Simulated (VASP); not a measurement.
# Ir: surface energy

Ir, slab, 8 atoms in the cell. PBE; PAW potentials Ir (PBE set).

Crystal: Ir, Fm-3m; Vacuum (Å): 12; k-point spacing in the plane (1/Å): 0.25; Face: (1 1 1); Atomic planes: 8; Free planes on each face: all; Starting cell: bulk cell relaxed first with the same functional.

## Input

INCAR.step1:
```
  ALGO = Normal
  EDIFF = 1E-7
  ENCUT = 320
  GGA = PE
  ISMEAR = 1
  KPAR = 4
  LASPH = True
  LCHARG = False
  LREAL = False
  LWAVE = False
  NELM = 120
  PREC = Accurate
  SIGMA = 0.1
```

INCAR.step3, as INCAR.step1 but for:
```
+ AMIN = 0.01
+ DIPOL = 0.5 0.5 0.5
+ EDIFFG = -0.005
+ IBRION = 2
+ IDIPOL = 3
+ ISIF = 2
+ LDIPOL = True
+ LVACPOTAV = True
+ LVHAR = True
+ NSW = 80
```

KPOINTS.step1:
```
Automatic mesh
0
Gamma
  11 11 24
  0 0 0
```

KPOINTS.step2:
```
Automatic mesh
0
Gamma
  11 11 1
  0 0 0
```

POSCAR.step1:
```
Ir
1.0
    2.7367437259      0.0000000000      0.0000000000
   -1.3683718629      2.3700895902      0.0000000000
    1.3683718629      0.7900298634      2.2345418950
Ir
1
Direct
    0.0000000000      0.0000000000      0.0000000000
```

POSCAR.step2:
```
Ir
1.0
    2.7367437259      0.0000000000      0.0000000000
   -1.3683718629      2.3700895902      0.0000000000
    0.0000000000      0.0000000000     27.6417932678
Ir
8
Direct
    0.3333333333      0.1666666667      0.2170626175
    0.0000000000      0.5000000000      0.2979018697
    0.6666666666      0.8333333333      0.3787411219
    0.3333333332      0.1666666667      0.4595803739
    0.9999999999      0.5000000000      0.5404196261
    0.6666666665      0.8333333333      0.6212588781
    0.3333333332      0.1666666667      0.7020981303
    0.9999999998      0.5000000000      0.7829373825
```

Commands (each step's output is kept before the next begins):
```
cat potpaw_PBE.64/Ir/POTCAR > POTCAR
cp INCAR.step1 INCAR
cp KPOINTS.step1 KPOINTS
cp POSCAR.step1 POSCAR
mpirun -np 4 vasp_std > vasp.out
rm WAVECAR CHG
cp KPOINTS.step2 KPOINTS
cp POSCAR.step2 POSCAR
mpirun -np 4 vasp_std > vasp.out
rm WAVECAR CHG
cp INCAR.step3 INCAR
mpirun -np 4 vasp_std > vasp.out
```

## Result

- Surface energy (J/m²): 2.25
- Surface energy, atoms not relaxed (J/m²): 2.26
- Work function, upper and lower face (eV): 5.45, 5.45

Work function: 5.45 eV on both faces.

Spacings from the top against the bulk: -1.4 %, -1.0 %, +0.6 %.

VASP 6.6.1 took 298 s on 4 cores (Intel Xeon Platinum 8259CL @ 2.50GHz (Skylake/Cascade Lake)), a shared host.
